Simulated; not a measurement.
Method: DFT PBE, scalar-relativistic, plane waves, PAW. All cells share a 420 eV cutoff and Γ-centred k meshes spaced about 0.3 Å⁻¹ or finer (0.25 for metals, 2π included). No spin polarisation.

These are static total energies at zero pressure.

Two relaxed structures of Ga3BAs4:

1.

Space group I-42m (No. 121). a = 5.517 Å, b = 5.517 Å, c = 10.951 Å, α = 90.00°, β = 90.00°, γ = 90.00°
```tsv
atom	site	symmetry	x	y	z
Ga	2b	-42m	0.5000	0.5000	0.0000
Ga	4d	-4..	0.5000	0.0000	0.2500
B	2a	-42m	0.0000	0.0000	0.0000
As	8i	..m	0.7203	0.2797	0.3853
```

2.

Space group Pmn2_1 (No. 31). a = 7.754 Å, b = 6.711 Å, c = 6.403 Å, α = 90.00°, β = 90.00°, γ = 90.00°
| atom | site | symmetry | x | y | z |
| --- | --- | --- | --- | --- | --- |
| Ga | 4b | 1 | 0.7476 | 0.6733 | 0.4998 |
| Ga | 2a | m.. | 0.5000 | 0.8470 | 0.9983 |
| B | 2a | m.. | 0.0000 | 0.8281 | 0.9974 |
| As | 2a | m.. | 0.5000 | 0.8770 | 0.3870 |
| As | 2a | m.. | 0.0000 | 0.8215 | 0.3289 |
| As | 4b | 1 | 0.2230 | 0.6795 | 0.8870 |

Problem. Which would you expect to be lower, and how large is the difference?

Solution. They are level within the accuracy (3 meV/atom apart, with cell 2 the lower in these runs). Cell 1 has Ga and B ordered on zinc blende sites, space group I-42m (No. 121), 20.8 Å³/atom and a gap of 0.66 eV on its mesh; cell 2 has Ga and B ordered on wurtzite sites, space group Pmn2_1 (No. 31), 20.8 Å³/atom and a gap of 0.59 eV. In cell 1, Ga on a site of symmetry -42m has 4 As at 2.52 Å; B is surrounded by 4 As at 2.13 Å; As has 1 B at 2.13 Å and 3 Ga at 2.46–2.52 Å; 1 more site not described. In cell 2, Ga on a site of symmetry 1 is surrounded by 4 As at 2.45–2.49 Å; around B lie 4 As at 2.10–2.12 Å; As on a site of symmetry m has 1 B at 2.10 Å and 3 Ga at 2.47–2.50 Å; 3 more sites not described. Both come from trial cells of a structure search.

Kohn–Sham gaps at this level usually fall short of measured ones. With atoms moved at random, cell 1 came back. Cell 2 had no clear such test and can be a saddle point.

Cost: of two of the runs behind this (PBE cell relaxation; inputs of 8 to 16 atoms), the shorter needed 2.1 min of wall time and the longer 13 min, on one thread of Intel Xeon 6975P-C (Granite Rapids). Launch command: `dft run input.yaml --threads 1 --pin off --max-ram 2560MiB --backend cpu --events-out ev --progress --plain --runs-dir out`. The hosts were shared, and the program was a development build.
